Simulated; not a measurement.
# A series in volume per atom on LaBi

Results calculated with an electronic-structure code, not measured. Periodic Kohn-Sham DFT of a crystal at fixed atoms; pressure and stress are positive in compression; the energy is the free energy less that of spherical unpolarised free atoms; site moments are those in the method's own spheres, positive along +z.

Cell of the first row (space group F-43m, No. 216):
```
LaBi
1.0
      0.0000     3.6536     3.6536
      3.6536     0.0000     3.6536
      3.6536     3.6536     0.0000
La Bi
1 1
Direct
  0.00000 0.00000 0.00000
  0.25000 0.25000 0.25000
```

Settings of every row: method frozen-core PAW; functional PBE; relativity scalar; k mesh 10x10x10; filling fermi-dirac; smearing width 0.05 eV; wave cutoff 420 eV; paw set soft_2.

Atom start moment: 0 on all atoms.

Limits: no spin-orbit coupling on heavy atoms; the cell comes from a prototype or a list of computed structures and needn't be the stable phase.

```csv
row,volume per atom (Å³),pressure (GPa)
1,48.772,1.308
2,49.788,?
3,50.804,0.003
4,51.821,-0.555
5,52.837,-1.06
```

Question: what pressure should row 2 give?

Worked fit of pressure. Take u = (V_r/V)^(2/3) − 1 with V_r = 51.312 Å³ an atom, which is twice the finite (Eulerian) strain; such expansions in the strain, on which the Birch-Murnaghan equation of state is built, carry the rest volume and the bulk modulus. The shown rows have u = 0.03442, 0.00666, -0.00656, -0.01934. Least squares give pressure = −0.2832 + 42.332 × u + 113.11 × u² GPa; a straight line predicts inner rows, each left out in turn, worse (root mean square 0.05 against 0.0021 GPa). The rows lie off it by 0.000, -0.001, 0.001, 0.000. The pressure vanishes at u = 0.0066, or V = 50.81 Å³ an atom, and there the bulk modulus at fixed shape and fractions is B = −V dP/dV = (2/3)(1 + u) dP/du = 29.4 GPa. The withheld row has u = 0.0203, so the fit gives −0.2832 + 42.332 × (0.0203) + 113.11 × (0.0203)² = 0.623 GPa.

The calculation gave 0.622 GPa. The fit lies 0.001 GPa (0.042 % of the column's range) above it, one unit of the last digit.

Time and hardware: 5 timed runs behind this (inputs of 2 atoms) needed 5.6 to 19 s of wall time each (median 6.1 s), on one thread (processor not recorded). The program was a development build.
